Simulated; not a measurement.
Method: DFT PBE, scalar-relativistic, plane waves, PAW. Cutoff 420 eV, Γ-centred meshes of about 0.25 Å⁻¹ or finer for metals and 0.3 Å⁻¹ for insulators (2π included), Gaussian smearing. No spin polarisation.

This relaxed SrZrO2 cell comes from a structure search over trial cells.

Space group P4/mmm (No. 123). a = 4.223 Å, b = 4.223 Å, c = 3.657 Å, α = 90.00°, β = 90.00°, γ = 90.00°
```json
{"atom": "Sr", "site": "1d", "symmetry": "4/mmm", "x": "0.5000", "y": "0.5000", "z": "0.5000"}
{"atom": "Zr", "site": "1a", "symmetry": "4/mmm", "x": "0.0000", "y": "0.0000", "z": "0.0000"}
{"atom": "O", "site": "2f", "symmetry": "mmm.", "x": "0.5000", "y": "0.0000", "z": "0.0000"}
```

**Question.** Is this structure dynamically stable?

**Answer.** As far as tested, yes. The phonons on a 2×2×2 q mesh of the computed 4-atom cell show no imaginary mode. (Phonon run: 8×8×10 k mesh, Gaussian smearing of 0.10 eV.) After random moves of the atoms it relaxes back. The optical modes at Γ run from 131 to 437 cm⁻¹, and the highest mode on the mesh lies at 671 cm⁻¹. Around Sr lie 8 O at 2.79 Å and 8 Zr at 3.50 Å; around Zr lie 4 O at 2.11 Å and 8 Sr at 3.50 Å; O has 2 Zr at 2.11 Å and 4 Sr at 2.79 Å. The phonon run warned that its eigensolver hadn't fully converged.

Phonons of metals hang on the k mesh and the smearing.

Wall time of the runs, where recorded: PBE cell relaxation (4 atoms), 65 s on one thread; PBE phonon run, 11 min on 3 threads. They ran on Intel Xeon at 2.5 GHz (Skylake/Cascade Lake). The times give a sense of scale, and aren't a controlled comparison. The hosts were shared, and the program was a development build.
